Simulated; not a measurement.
An input:

```yaml
crystal:
  lattice:
    - [2.7505001182, 0.0, 0.0]
    - [-1.3752500591, 2.3820029755, 0.0]
    - [0.0, 0.0, 8.9831333861]
  atoms:
    - { symbol: Pd, position: [0.0, 0.0, 0.0], spin: 0.5 }
    - { symbol: Pd, position: [0.0, 0.0, 0.5], spin: 0.5 }
    - { symbol: Pd, position: [0.3333333333, 0.6666666667, 0.25], spin: 0.5 }
    - { symbol: Pd, position: [0.6666666667, 0.3333333333, 0.75], spin: 0.5 }
hamiltonian:
  xc: revpbe
  pseudopotentials:
    kind: paw
    paw:
      Pd: "pseudopotentials/Pd.paw"
basis:
  ecutwfc: 420
  fft_grid_basis: typed
kpoints:
  mp_grid: { grid: [13, 13, 4], shift: [0, 0, 0] }
magnetization:
  spin_polarized: true
scf:
  occupations: { method: fermi_dirac, width: 0.05 }
relax:
  max_steps: 60
  f_tol: 0.01
  cell: {}
```

and its output:

```
Engine: dft, x86_64-unknown-linux-gnu
Pseudopotentials: kind: paw
Pseudopotential: Pd, paw, valence charge 18, recommended cutoff 420 eV (normal) 
Functional definition: revPBE
  parameter kappa = 1.245
  parameter beta = 0.06672455060314922
  exchange = pbe_x(kappa = kappa, mu = beta*pi^2/3)
  correlation = pbe_c(beta = beta)
Crystal: 4 atoms, lattice volume = 58.855 Å³
Basis set: ecut = 420 eV, 1153 PW (Γ), exchange–correlation on 40×40×128 points (8 copies of the dense FFT grid, shifted against one another)
Bands: 45, of which v1, the nominal top of the filled ones, is band 36 counted from 1 (35 counted from 0)
Symmetry: 24 space group operations
Space group: P63/mmc (ITA 194), of the structure as read, at distance tolerance 3.9e-5 Å
Magnetic group: BNS 194.263 (UNI 1493), of the structure as read, at distance tolerance 3.9e-5 Å
k-points: 63 of 676
Non-local potential: Pd, projectors of the file, l = 0: 2, l = 1: 2, l = 2: 2, l = 3: 1
PAW form: soft (Blöchl's): semilocal exchange-correlation on the pseudo side does not see the compensation charge
PAW frozen core: Pd, regenerated for the run's functional, and the local potential with it (the file was generated under x = pbe(κ = 0.804, μ = 0.2195149727645171), c = pbe(β = 0.06672455060314922))
PAW one-centre angular grid: Pd, 590 points (default); XC on 64 Gauss nodes
Initial density: superposition of atomic densities (chi_scale 0.1, normalization cell)
Starting moments: Σ|m| = 2 μB on 4 of 4 sites
Initial wavefunctions: pseudopotential atomic-orbital guess
Functional: x = revpbe(κ = 1.245, μ = 0.2195149727645171), c = pbe(β = 0.06672455060314922)
SCF iter   1: F=—  HF=-27916.412078 eV  |F-HF|=—  |Δ(HF+E_count)|=         —  Δρ=7.98e-2 (↑7.98e-2 ↓6.76e-2)  dr2=1.26e1  dr2_m=5.46e-2  M=1.488 μB ∫|m|=1.507 μB  β_m=0.30  ethr=3.10e-3  ⟨swp⟩=6.3  Hψ=21612  notcnv=0  defer=23
spin=Collinear: Kerker preconditioning applied to the charge; magnetization (m = ρ↑ − ρ↓) channel mixes plain (no charge-response kernel on spin).
SCF iter   2: F=—  HF=-27914.278792 eV  |F-HF|=—  |Δ(HF+E_count)|=    2.13e0  Δρ=4.77e-2 (↑4.77e-2 ↓4.02e-2)  dr2=4.43e0  dr2_m=3.26e-2  M=1.417 μB ∫|m|=1.459 μB  β_m=0.30  ethr=3.10e-3  ⟨swp⟩=2.0  Hψ=9622  notcnv=0  defer=300
SCF iter   3: F=—  HF=-27913.198792 eV  |F-HF|=—  |Δ(HF+E_count)|=    1.08e0  Δρ=1.80e-2 (↑1.31e-2 ↓1.80e-2)  dr2=1.91e-1  dr2_m=2.26e-2  M=1.327 μB ∫|m|=1.391 μB  β_m=0.30  ethr=3.10e-3  ⟨swp⟩=2.3  Hψ=8954  notcnv=0  defer=300
SCF iter   4: F=—  HF=-27913.220329 eV  |F-HF|=—  |Δ(HF+E_count)|=   2.15e-2  Δρ=6.30e-3 (↑5.79e-3 ↓6.30e-3)  dr2=1.56e-2  dr2_m=1.46e-2  M=1.285 μB ∫|m|=1.358 μB  β_m=0.30  ethr=2.66e-4  ⟨swp⟩=2.1  Hψ=11144  notcnv=0  defer=350
SCF iter   5: F=—  HF=-27913.227648 eV  |F-HF|=—  |Δ(HF+E_count)|=   7.32e-3  Δρ=4.64e-3 (↑4.64e-3 ↓4.50e-3)  dr2=2.56e-3  dr2_m=9.74e-3  M=1.247 μB ∫|m|=1.326 μB  β_m=0.30  ethr=2.17e-5  ⟨swp⟩=1.4  Hψ=6833  notcnv=0  defer=350
...
SCF iter   9: F=—  HF=-27913.368275 eV  |F-HF|=—  |Δ(HF+E_count)|=  1.46e-11  Δρ=3.24e-7 (↑3.24e-7 ↓3.21e-7)  dr2=3.57e-14  dr2_m=5.98e-11  M=-0.000 μB ∫|m|=0.000 μB  β_m=0.99  ethr=1.00e-12  ⟨swp⟩=3.0  Hψ=11504  notcnv=0
SCF iter  10: F=-27913.368275 eV  HF=-27913.368275 eV  |F-HF|=3.64e-12  |Δ(HF+E_count)|=  2.76e-10  Δρ=9.33e-8 (↑7.98e-8 ↓9.33e-8)  dr2=1.34e-12  dr2_m=3.99e-12  M=-0.000 μB ∫|m|=0.000 μB  ethr=1.00e-12  ⟨swp⟩=4.0  Hψ=17962  notcnv=0
the starting moments were not kept: the SCF closed with an absolute magnetisation of 8.6e-5 μB, where they sum to 2 μB in size (4 sites). That is at most 0.1 of that sum.
SCF 7 converged in 10 iterations: F = -27913.368275 eV  dr2 = 1.34e-12
relax step   7: F+E_penalty+E_count = -27913.36827549 eV  Δ(F+E_penalty+E_count) = -1.305e-3 eV  max|allowed force component| = 9.252e-18 eV/Å  Δτ_max = 0.0000 Å  P = -0.040 GPa  Ω = 62.724 Å³  stress off target by 4.10e-2 GPa  SCF on the basis re-selected at this cell (its energy is not comparable with the rows above)  (10 SCF iters)
basis re-selected at this cell: Δ(F+E_penalty+E_count) = -1.305e-3 eV, ΔP = -0.040 GPa vs the last step (what re-selecting the basis moved, of the pressure what is left beyond the Pulay correction that the steps carried, after the strain that the cell walked since its last selection, with what the two solves' SCF thresholds leave and, on support functions, any second-order correction that the steps lacked; it is no measure of the basis error at this ecutwfc). This SCF's stress stands 4.10e-2 GPa from its target on what of the cell is left free (relax.cell.stress_tol is 5.00e-2 GPa) and its largest allowed force component is 9.25e-18 eV/Å (relax.f_tol is 1.00e-2 eV/Å): within both
SCF converged after 10 iterations
Magnetization: -0.0001 μB (36.0000 up, 36.0000 down)
Absolute magnetization: 0.0001 μB (∫|ρ↑−ρ↓|, with the PAW one-centre terms)
Spin contamination: 0.0000 ħ² per cell (⟨S²⟩ above its minimum at these occupations)
Per-site moments (μB) at R_I (Å): [(-2.1704062649232188e-5, 1.1540491053478692), (-2.170406264928301e-5, 1.1540491053478692), (-1.994072965309741e-5, 1.1540491053478692), (-1.9940729653134535e-5, 1.1540491053478692)]
Free energy (F): -27913.368275 eV
Harris-Foulkes:  -27913.368275 eV  (|F-HF|=3.64e-12)
Internal energy: -27913.288738 eV  (E = F + TS)
E sigma→0 (E₀):  -27913.328507 eV
Entropy (-TS):   -0.079538 eV (-19.884 meV/atom)
Fermi energy:    18.338921 eV
--- Per-component energies (eV) ---
  E_band       = -637.202079
  E_kinetic    = 2051.809283
  E_local      = -7341.074692  (includes V_loc(G=0)·N_el)
  E_nonlocal   = 867.008734
  E_hartree    = 2972.756911
  E_xc         = -673.688012
  E_vxc        = -844.096188  (∫ρ·V_xc dr)
  E_paw        = -15022.873342  (= ΣΔE_a)
  E_vpaw       = -1316.363830  (= ΣTr[D̂ρ^β])
  E_aug_tail   = 0.000828  (compensation charges beyond the density's cutoff)
  E_ewald      = -10766.915800
  E_core_change = -0.312647  (= ΣΔE_core)
  E_smearing   = -0.079538  (= −TS)
  E_closure    = 0.000000  (closes the sum)
  Σ components = -27913.368275   (vs F -27913.368275, Δ=0.00e0)
--- Forces (eV/Å), atoms counted from 1 ---
  atom   1  Pd     0.00000000     0.00000000    -0.00000000
  atom   2  Pd     0.00000000     0.00000000     0.00000000
  atom   3  Pd    -0.00000000    -0.00000000     0.00000000
  atom   4  Pd     0.00000000     0.00000000     0.00000000
  max |Σ_I F_I| component: 2.31e-18 eV/Å
--- Stress (GPa, compression-positive) ---
       -0.039649       0.000000       0.000000
        0.000000      -0.039649       0.000000
        0.000000       0.000000      -0.040964
  P = ⅓ Tr σ = -0.0401 GPa (-0.401 kbar)
--- Relaxed structure (6 steps of the walk, 6 accepted, 1 SCFs on fresh bases) ---
  F+E_penalty+E_count = -27913.36827549 eV   max|allowed force component| = 9.252e-18 eV/Å   (the final SCF, on the basis selected at the relaxed cell)
  cell:  # Å, volume = 62.7240 Å³
    - [2.7976948008433196, -1.4185793988294336e-36, 0.0]
    - [-1.3988474004216598, 2.42287476956596, 0.0]
    - [0.0, 0.0, 9.253426898045918]
  atoms:
    - { symbol: Pd, position: [-6.538211535189183e-34, 5.781858973782514e-34, -1.33996253145319e-35] }
    - { symbol: Pd, position: [-8.436236099045943e-34, 1.4023008290382939e-34, 0.5] }
    - { symbol: Pd, position: [0.33333333333333337, 0.6666666666666669, 0.25] }
    - { symbol: Pd, position: [0.6666666666666667, 0.33333333333333337, 0.7499999999999999] }
```

Cost: the revPBE relaxation behind this (4 atoms in its input) took 28 s on 2 threads of AMD EPYC 9R45 (Zen 5). The host was shared, and the program was a development build.
